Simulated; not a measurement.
## Strain and the gap of LuSb (zincblende)

LuSb built on the zincblende prototype, relaxed with r2SCAN. The symmetry is F-43m (No. 216, cubic); a = 6.804 Å in the conventional setting, 39.37 Å³ an atom. Around Lu lie 4 Sb at 2.95 Å; around Sb lie 4 Lu at 2.95 Å.

The axes x, y and z are those of this cell:
```yaml
crystal:
  lattice:
    - [0.00000, 3.40204, 3.40204]
    - [3.40204, 0.00000, 3.40204]
    - [3.40204, 3.40204, 0.00000]
  atoms:
    - { symbol: Lu, position: [0.00000, 0.00000, 0.00000] }
    - { symbol: Sb, position: [0.25000, 0.25000, 0.25000] }
```

Unstrained: PBE gives a direct gap of 1.550 eV at X. r2SCAN gives a direct gap of 1.852 eV at X. The HSE06 gap is direct at X: 2.214 eV. Meshes: PBE 6×6×6, r2SCAN 6×6×6, HSE06 4×4×4. Strains are changes of length per length. After each strain the atoms were relaxed again with r2SCAN within the symmetry that the strain leaves, so tilts or polar shifts that break it weren't tested; points keep the names that they have in the unstrained zone. No spin polarisation and no zero-point or thermal motion; the cell was built from a prototype and may be hypothetical.

Changes of the least gap in eV (an overlap counts as a negative gap):
```tsv
strain	volume change (%)	space group	PBE	r2SCAN	HSE06	energy rise, r2SCAN (meV/atom)
biaxial -5.74 % in x and y, z held	-11.2	I-4m2	-0.425	-0.422	-0.450	78.5
isotropic +4.81 % on every length	+15.1	F-43m	+0.146	+0.130	+0.129	96.6
uniaxial -5.57 % along [111]	-5.6	R3m	-0.193	-0.198	–	20.3
```

Biaxial -5.74 % in x and y, z held. HSE06: the gap goes from 2.214 to 1.764 eV (-0.450 eV). Stress change with r2SCAN, compression positive: xx +6.22, yy +6.22, zz +6.23 GPa.

Isotropic +4.81 % on every length. HSE06: the gap goes from 2.214 to 2.343 eV (+0.129 eV); it turns from direct (X) to indirect (U → X); least and direct gap lie within 0.04 eV, so its kind isn't settled. Stress change with r2SCAN, compression positive: xx -4.61, yy -4.61, zz -4.61 GPa.

Uniaxial -5.57 % along [111], other directions held. r2SCAN: the gap goes from 1.852 to 1.654 eV (-0.198 eV). Stress change with r2SCAN, compression positive: xx +2.55, yy +2.55, zz +2.55, xy +0.18, xz +0.18, yz +0.18 GPa.

Spin-orbit coupling is left out, which matters wherever the heavy atoms make up the band edges.

The meshes of the hybrids are coarse, so their gaps aren't converged to the digits shown.

Wall times with 2 atoms in the input: PBE single point (4 runs), 2.5 to 3.2 s each; r2SCAN single point (4 runs), 5 to 8.6 s each; HSE06 single point (3 runs), 48 to 77 s each. They ran on 2 to 4 threads of Intel Xeon Platinum 8259CL (Skylake/Cascade Lake), where recorded. This isn't a like-for-like benchmark. Some hosts were shared, so the times are rough. The program was a development build.
